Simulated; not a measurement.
LiLaO2 (ordering on rocksalt): zone-centre phonons and dielectric response

Perturbation theory with PBEsol on the PBEsol cell, ground state and force constants on an 8×8×8 mesh. The calculation is spin-unpolarised, and the structure need not be a phase that has been made.

It is trigonal, R-3m (No. 166); a = 3.609 Å, c = 14.949 Å in the conventional setting, 14.05 Å³ an atom. Around Li lie 6 O at 2.45 Å; around La lie 6 O at 2.41 Å; around O lie 3 La at 2.41 Å and 3 Li at 2.45 Å.

```xyz
4
Lattice="1.8047 1.0419 4.9828 -1.8047 1.0419 4.9828 0.0000 -2.0839 4.9828" Properties=species:S:1:pos:R:3 pbc="T T T"
Li    1.8047    1.0419    4.9828
La    0.0000    0.0000    7.4743
O     0.0000    0.0000    3.6989
O     0.0000    0.0000   11.2496
```

Optical modes without the longitudinal term (negative means imaginary):
```json
{"ω (cm⁻¹)": "-118", "degeneracy": "2", "IR intensity, summed over the level ((D/Å)²/amu)": "22.75"}
{"ω (cm⁻¹)": "197", "degeneracy": "1", "IR intensity, summed over the level ((D/Å)²/amu)": "19.08"}
{"ω (cm⁻¹)": "233", "degeneracy": "2", "IR intensity, summed over the level ((D/Å)²/amu)": "37.33"}
{"ω (cm⁻¹)": "298", "degeneracy": "2", "IR intensity, summed over the level ((D/Å)²/amu)": "0.00"}
{"ω (cm⁻¹)": "394", "degeneracy": "1", "IR intensity, summed over the level ((D/Å)²/amu)": "0.56"}
{"ω (cm⁻¹)": "424", "degeneracy": "1", "IR intensity, summed over the level ((D/Å)²/amu)": "0.00"}
```

One optical level at Γ is imaginary (118i cm⁻¹, printed negative): the cell isn't a minimum and would distort. Of the real levels 3 are infrared active, the strongest at 233 cm⁻¹.

ε∞: 4.59 along x and y, 3.58 along z. Born charges, averaged over directions: Li +1.21, La +3.87, O -2.54 e.

For comparison, on the r2SCAN cell the mean ε∞ is 3.89 with r2SCAN (ground state on 8×8×8; least gap 4.49 eV in its run on 8×8×8 and the special points), 4.19 with PBE (ground state on 8×8×8; least gap 4.05 eV in its run on 8×8×8 and the special points).

Spin-orbit coupling is left out.

Run times: 8 timed runs behind this needed 3.9 s to 2.7 min of wall time each (median 24 s), on 2 threads of Arm Neoverse V1. Among them: PBE band structure (4 atoms), 3.9 s; r2SCAN single point (4 atoms), 7.4 s; PBEsol relaxation (4 atoms), 20 s; r2SCAN relaxation (4 atoms), 21 s; PBE relaxation (4 atoms), 26 s; PBEsol phonon run, 2.3 min. Launch command: `dft run input.yaml --threads 2 --pin off --max-ram 2211MiB --backend cpu --events-out ev --progress --plain --runs-dir out`. This isn't a like-for-like benchmark. The hosts were shared, and the program was a development build.
